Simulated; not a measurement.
Level of theory: DFT PBE, scalar-relativistic, plane waves, PAW. Settings: cutoff 420 eV, Γ-centred meshes spaced at most about 0.3 Å⁻¹, and about 0.25 Å⁻¹ or finer for metals (2π included), Gaussian smearing. No spin polarisation.

Each guess is relaxed in cell and atoms at zero pressure, on a coarse mesh first where it starts far from rest and then on a converged one. The steps can't lower the symmetry of the start, but it can rise. Energies are static (0 K, no zero-point motion).

Two unrelaxed guesses for ZrAl2N3:

A.

```xyz
6
Lattice="3.3395 0.0000 0.0000 -1.6698 2.8921 0.0000 0.0000 0.0000 8.1802" Properties=species:S:1:pos:R:3 pbc="T T T"
Zr    0.0000    0.0000    4.0901
Al    1.6698    0.9640    6.8168
Al    0.0000    1.9281    1.3634
N     0.0000    0.0000    0.0000
N     1.6698    0.9640    2.7267
N     0.0000    1.9281    5.4535
```

B.

```xyz
12
Lattice="3.2806 0.0000 0.0000 -1.6403 2.8411 0.0000 0.0000 0.0000 16.9531" Properties=species:S:1:pos:R:3 pbc="T T T"
Zr    0.0000    1.8941   12.7148
Zr    1.6403    0.9470    4.2383
Al    0.0000    1.8941    1.4127
Al    0.0000    1.8941    7.0639
Al    1.6403    0.9470   15.5404
Al    1.6403    0.9470    9.8893
N     0.0000    0.0000   11.3021
N     0.0000    0.0000    0.0000
N     0.0000    0.0000    5.6510
N     0.0000    0.0000   14.1275
N     0.0000    0.0000    2.8256
N     0.0000    0.0000    8.4766
```

Question: Where do they end, and which end is lower?

Answer: A ends lower, by 0.34 eV/atom. A: P-3m1 at 13.2 Å³/atom → P-3m1 at 9.8 Å³/atom; B: P6_3/mmc at 13.2 Å³/atom → P6_3/mmc at 10.1 Å³/atom. Counting N atoms around Al and Zr (those within 1.25 times the shortest such distance or 1.15 times the sum of covalent radii), the end of A and the end of B both have Zr 6, Al 6. End of A. Conventional cell: a = 2.993 Å, c = 7.543 Å. Zr has 6 N at 2.27 Å, 6 Zr at 2.99 Å and 6 Al at 3.12 Å; Al has 6 N at 2.06–2.09 Å, 9 Al at 2.92–2.99 Å and 3 Zr at 3.12 Å; N on a site of symmetry -3m has 6 Al at 2.09 Å; 1 more site not described. End of B. Conventional cell: a = 2.974 Å, c = 15.819 Å. Zr is surrounded by 6 N at 2.26 Å, 6 Zr at 2.97 Å and 6 Al at 3.19 Å; around Al lie 6 N at 2.10–2.14 Å, 9 Al at 2.97–3.07 Å and 3 Zr at 3.19 Å; N on a site of symmetry 3m has 3 Al at 2.10 Å, 3 Zr at 2.26 Å and 1 N at 2.49 Å; 1 more site not described.

Ends held by symmetry can be saddle points. A magnetic state wasn't ruled out in cells without spin, among them P-3m1.
